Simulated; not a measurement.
# CoGe: which magnetic state is lowest?

These are results of an electronic-structure code, DFT PBE, scalar-relativistic, plane waves, PAW, not measurements.

```
CELL_PARAMETERS angstrom
2.87141 0.00000 0.00000
0.00000 2.87141 0.00000
0.00000 0.00000 3.00564
ATOMIC_POSITIONS crystal
Co 0.00000 0.00000 0.00000
Ge 0.50000 0.50000 0.50000
```

- plane-wave cutoff: 420 eV
- Γ-centred k-mesh: 16×16×12
- occupation rule: Gaussian smearing, 0.1 eV
- list of starting moments (μB, in atom order): 3.5 0
- check for lower electronic states after the SCF: off

Each order was relaxed in cell and atoms. A propagation vector, in units of the reciprocal vectors, doubles the cell, which takes an equally dense mesh. Site moments are spin moments in atom-centred spheres that scale with the neighbour distance. The states are those that the runs reached from these starts; a lower one can exist.

Question: Starts tried: no spin; large parallel starting moments; antiferromagnetic, doubled cell, propagation vector (0, 0, 1/2). Which state comes out lowest, and what are the moments?

Answer: The lowest state is ferromagnetic, reached from the start “large parallel starting moments”, with site moments (μB) Co +0.86.

| start | ends | energy above lowest (meV/atom) | site moments (μB) | gap on mesh (eV) | volume (Å³/atom) |
| --- | --- | --- | --- | --- | --- |
| no spin | non-magnetic | 33.3 | none over 0.05 | metal | 12.39 |
| large parallel starting moments | ferromagnetic | 0.00 | Co +0.86 | metal | 12.57 |
| antiferromagnetic, doubled cell, propagation vector (0, 0, 1/2) | antiferromagnetic | 21.1 | Co +0.63, Co -0.63 | metal | 12.49 |

Cost: 3 runs of about 1.9 core-minutes in all, on AMD EPYC 9R45 (Zen 5) (shared hosts).